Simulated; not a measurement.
input.yaml

```yaml
crystal:
  lattice:
    - [2.6615982173, 0.0, 0.0]
    - [-1.3307991087, 2.3050116708, 0.0]
    - [0.0, 0.0, 4.7418130936]
  atoms:
    - { symbol: W, position: [0.3333333333, 0.6666666667, 0.25] }
    - { symbol: W, position: [0.6666666667, 0.3333333333, 0.75] }
hamiltonian:
  xc: pbe
  pseudopotentials:
    kind: paw
    paw:
      W: "pseudopotentials/W.paw"
basis:
  ecutwfc: 420
  fft_grid_basis: typed
kpoints:
  mp_grid: { grid: [15, 15, 7], shift: [0, 0, 0] }
magnetization:
  spin_polarized: false
scf:
  occupations: { method: fermi_dirac, width: 0.1 }
  lower_state_search: "off"
output:
  stress: true
```

and its output:

```
Engine: dft, x86_64-unknown-linux-gnu
Pseudopotentials: kind: paw
Pseudopotential: W, paw, valence charge 14, recommended cutoff 420 eV (normal) 
Functional definition: PBE
  parameter kappa = 0.804
  parameter beta = 0.06672455060314922
  exchange = pbe_x(kappa = kappa, mu = beta*pi^2/3)
  correlation = pbe_c(beta = beta)
Crystal: 2 atoms, lattice volume = 29.091 Å³
Basis set: ecut = 420 eV, 561 PW (Γ)
Bands: 18, of which v1, the nominal top of the filled ones, is band 14 counted from 1 (13 counted from 0)
Symmetry: 24 space group operations
Space group: P63/mmc (ITA 194), of the structure as read, at distance tolerance 3.1e-5 Å
k-points: 108 of 1575
Non-local potential: W, projectors of the file, l = 0: 3, l = 1: 2, l = 2: 2, l = 3: 1
PAW form: soft (Blöchl's): semilocal exchange-correlation on the pseudo side does not see the compensation charge
PAW one-centre angular grid: W, 590 points (default); XC on 64 Gauss nodes
Initial density: superposition of atomic densities (neutral atoms: chi_scale 0, normalization atom), corrected by the library's trained network
Initial wavefunctions: pseudopotential atomic-orbital guess
Functional: x = pbe(κ = 0.804, μ = 0.2195149727645171), c = pbe(β = 0.06672455060314922)
SCF iter   1: F=—  HF=-20768.164672 eV  |F-HF|=—  |Δ(HF+E_count)|=         —  Δρ=8.47e-3  dr2=1.77e-2  ethr=1.77e-3  ⟨swp⟩=5.0  Hψ=8407  notcnv=0
SCF iter   2: F=—  HF=-20768.162337 eV  |F-HF|=—  |Δ(HF+E_count)|=   2.34e-3  Δρ=5.47e-3  dr2=7.65e-3  ethr=6.32e-5  ⟨swp⟩=1.0  Hψ=2809  notcnv=0
SCF iter   3: F=—  HF=-20768.160349 eV  |F-HF|=—  |Δ(HF+E_count)|=   1.99e-3  Δρ=3.37e-4  dr2=1.40e-5  ethr=2.73e-5  ⟨swp⟩=2.0  Hψ=2602  notcnv=0
SCF iter   4: F=—  HF=-20768.160355 eV  |F-HF|=—  |Δ(HF+E_count)|=   5.16e-6  Δρ=9.57e-5  dr2=1.61e-6  ethr=4.99e-8  ⟨swp⟩=2.0  Hψ=3526  notcnv=0
iter 5 did not close the SCF: its close was put off for the readings that it lacked (scf_convergence_deferred on its scf_iter line)
SCF iter   5: F=-20768.160354 eV  HF=-20768.160354 eV  |F-HF|=2.53e-8  |Δ(HF+E_count)|=   2.68e-7  Δρ=1.77e-5  dr2=2.09e-8  ethr=5.75e-9  ⟨swp⟩=3.0  Hψ=3706  notcnv=0
SCF iter   6: F=-20768.160354 eV  HF=-20768.160354 eV  |F-HF|=6.91e-11  |Δ(HF+E_count)|=   2.62e-8  Δρ=1.55e-6  dr2=3.23e-10  ethr=7.45e-11  ⟨swp⟩=2.0  Hψ=6310  notcnv=0
SCF 1 converged in 6 iterations: F = -20768.160354 eV  dr2 = 3.23e-10
SCF converged after 6 iterations
Free energy (F): -20768.160354 eV
Harris-Foulkes:  -20768.160354 eV  (|F-HF|=6.91e-11)
Internal energy: -20768.096869 eV  (E = F + TS)
E sigma→0 (E₀):  -20768.128612 eV
Entropy (-TS):   -0.063486 eV (-31.743 meV/atom)
Fermi energy:    24.540037 eV
--- Per-component energies (eV) ---
  E_band       = -97.936535
  E_kinetic    = 912.012747
  E_local      = -1088.937562  (includes V_loc(G=0)·N_el)
  E_nonlocal   = 3.403435
  E_hartree    = 404.564412
  E_xc         = -537.411586
  E_vxc        = -482.311995  (∫ρ·V_xc dr)
  E_paw        = -17126.237772  (= ΣΔE_a)
  E_vpaw       = -251.232400  (= ΣTr[D̂ρ^β])
  E_aug_tail   = -0.000117  (compensation charges beyond the density's cutoff)
  E_ewald      = -3335.490426
  E_smearing   = -0.063486  (= −TS)
  E_closure    = 0.000000  (closes the sum)
  Σ components = -20768.160354   (vs F -20768.160354, Δ=0.00e0)
--- Stress (GPa, compression-positive) ---
       49.403842       0.000000       0.000000
        0.000000      49.403842       0.000000
        0.000000       0.000000      39.815463
  P = ⅓ Tr σ = 46.2077 GPa (462.077 kbar)
```

Command:

```sh
dft run input.yaml --threads 1 --pin off --max-ram 3584MiB --backend cpu --events-out ev --progress --plain --runs-dir out
```

On 1 thread of Intel(R) Xeon(R) Platinum 8259CL CPU @ 2.50GHz (Skylake/Cascade Lake) (shared host) this took about 4.4 s of wall time and 4.1 s of CPU time.
